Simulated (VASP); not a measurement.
## CuO: electric field gradients with LDA

The system is CuO.

```xyz
2
Lattice="2.8363 0.0000 0.0000 -1.4182 2.4563 0.0000 0.0000 0.0000 2.7681" Properties=species:S:1:pos:R:3 pbc="T T T"
Cu    0.0000    0.0000    0.0000
O     1.4182    0.8188    1.3841
```

Measurements of this composition are mostly on another form, of space group No. 15.

* Program: VASP 6.6.1
* Task: electric field gradients
* Functional: LDA
* Potentials or basis: VASP PAW LDA potentials, release 64 (Cu, O)
* Cutoff: 520 eV
* k mesh: 11 × 11 × 10
* Occupations: gaussian, width 0.02 eV
* Spin: no spin polarisation
* Further INCAR settings: ALGO = Normal; EDIFF = 1e-08

```yaml
Pressure: -15.9 GPa
Band_gap_on_the_k_mesh: none (metal or under the smearing width)
```

Stress tensor (GPa, compression positive):
```
-11.51   0.00   0.00
  0.00 -11.51   0.00
  0.00   0.00 -24.76
```

Levels at points of the mesh, in eV from the Fermi level:
```
           k point  band 5  band 6  band 7  band 8  band 9  band 10  band 11  band 12
(0.00, 0.00, 0.00)   -2.60   -1.78   -1.78   -0.10   -0.10     1.13    15.06    16.49
(0.00, 0.00, 0.50)   -2.22   -2.22   -1.50   -0.17   -0.17     7.09     7.58    20.81
```

Electric field gradients, principal values (V/Å²):
```tsv
atom	Vxx	Vyy	Vzz
1 Cu	-27.016	-27.016	54.032
2 O	-12.798	-12.801	25.599
```

Wall time 14 s on 1 thread of AMD EPYC 9R45 96-Core Processor (Zen 5) (shared host), peak memory 0.11 GiB.

Caveat: so large a pressure means that the cell lies far from this level's equilibrium, or that cutoff or potentials fall short; an odd number of electrons without spin polarisation forces a metal; a magnetic or distorted state may lie lower; the run has no spin polarisation; semilocal functionals often make such compounds metallic where correlation or magnetic order opens a gap, which also shifts bond lengths. With open d or f shells a metallic result of LDA can be an artefact of self-interaction; +U or a hybrid may open a gap.
